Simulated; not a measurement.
A crystal relaxed with r2SCAN has space group P3m1 (No. 156) and a = 3.196 Å, c = 10.269 Å.

```
atom  site       x       y       z
  Al    1b  0.3333  0.6667  0.0110
  Al    1b  0.3333  0.6667  0.4873
  Al    1c  0.6667  0.3333  0.2490
  Sc    1c  0.6667  0.3333  0.7460
  Xx    1b  0.3333  0.6667  0.1960
  Xx    1b  0.3333  0.6667  0.6706
  Xx    1c  0.6667  0.3333  0.4342
  Xx    1c  0.6667  0.3333  0.9560
```

With r2SCAN the valence top lies at K and the conduction bottom at H, 3.43 eV higher; the smallest vertical gap, at K, is 3.44 eV. Least and direct gap differ so little that the kind isn't settled. The HSE06 gap is indirect, 4.30 eV (K to H), below the direct gap of 4.31 eV at K. Least and direct gap differ so little that the kind isn't settled. PBE gives an indirect gap of 3.04 eV, from K to H; the least direct gap is 3.05 eV at K. Least and direct gap differ so little that the kind isn't settled. Meshes: r2SCAN 12×12×4, HSE06 6×6×2, PBE 12×12×4. r2SCAN's ε∞ is 4.9 along x and y, 4.8 along z.

Task: Which element is Xx?
A. Bi
B. P
C. N
D. Sb

Result: C. Xx is N: ScAl3N4 as one 8-atom ordering (P3m1) on the wurtzite lattice. Al has 4 N at 1.90–1.93 Å; Al has 4 N at 1.88–1.92 Å; Al has 4 N at 1.90–1.92 Å; Sc has 4 N at 2.00–2.16 Å; N has 4 Al at 1.90–1.92 Å; N has 1 Al at 1.88 Å and 3 Sc at 2.00 Å; N has 3 Al at 1.93 Å and 1 Sc at 2.16 Å.

The cell comes from a prototype generator: it can be a known phase or a hypothetical one. Spin polarisation is off.

The meshes of the hybrids are coarse, so their gaps aren't converged to the digits shown.

For a response run the program warns that the ground state's bands aren't all converged, so ε∞ carries an extra error.

Timing: 7 timed runs behind this (inputs of 8 atoms) needed 8.8 to 44 s of wall time each (median 26 s), on 2 threads of AMD EPYC 7R13 (Zen 3), plus one NVIDIA H100 GPU for 3 of the runs. Of these: PBE band structure, 8.8 s on 2 threads; r2SCAN single point, 15 s on 2 threads; r2SCAN relaxation, 26 s on 2 threads; HSE06 single point, 27 s on one NVIDIA H100 GPU, with 2 threads; PBE relaxation, 29 s on 2 threads. The times give a sense of scale, and aren't a controlled comparison. The hosts were shared with other jobs. The program was a development build.
